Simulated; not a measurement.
**Two states of YFe5**

```xyz
6
Lattice="4.8670 0.0000 0.0000 0.0063 -3.9741 0.0000 0.0000 0.0000 19.7746" Properties=species:S:1:pos:R:3 pbc="T T T"
Fe    3.1359   -1.8872    9.0033
Fe    4.5052   -2.0437   11.2746
Fe    0.9609   -1.9558    9.1565
Y     1.8029   -3.9386   11.0549
Fe    1.9393   -3.9536    8.5000
Fe    4.4466   -3.9645    9.7858
```

Level: PBE, with U_eff = 2.78 eV on Fe d (all-electron-ortho-atomic projectors), dipole correction along c with an applied field of 0.15 V/Å; 420 eV; 4×5×1 Γ-centred mesh; gaussian occupations (width 0.1227 eV); the program, fixed geometry.

State A: Fe1 up, Fe2 up, Fe3 up, Fe5 up, Fe6 up (collinear spin). State B: Fe1 up, Fe2 down, Fe3 up, Fe5 down, Fe6 up (collinear spin).

Question: Compare the two self-consistent states.

Answer: State A is lower by 106.5 meV an atom at zero smearing.

```tsv
state	free energy (meV/atom)	largest moment in a small sphere (μB)	net moment (μB/cell)	gap on mesh (eV)	pressure (GPa)	largest force (eV/Å)
A	0.0	2.88	13.32	metal	3.1	3.00
B	106.9	2.73	2.06	metal	4.4	3.32
```

Origin: a slab in vacuum, so it need not be a known compound. Caveats: the exchange-correlation potential is rough where the density is thin; the k mesh is coarse if the cell is a metal; atoms or cell far from equilibrium; stress is the mean over slab and vacuum.

Of two timed runs behind this (inputs of 6 atoms), the shorter needed 1.8 min of wall time and the longer 2.2 min, on one thread of AMD EPYC 9R45 (Zen 5). Launch command: `dft run input.yaml --threads 1 --pin off --max-ram 2560MiB --backend cpu --events-out ev --progress --plain --runs-dir out`. The hosts were shared, and the program was a development build.
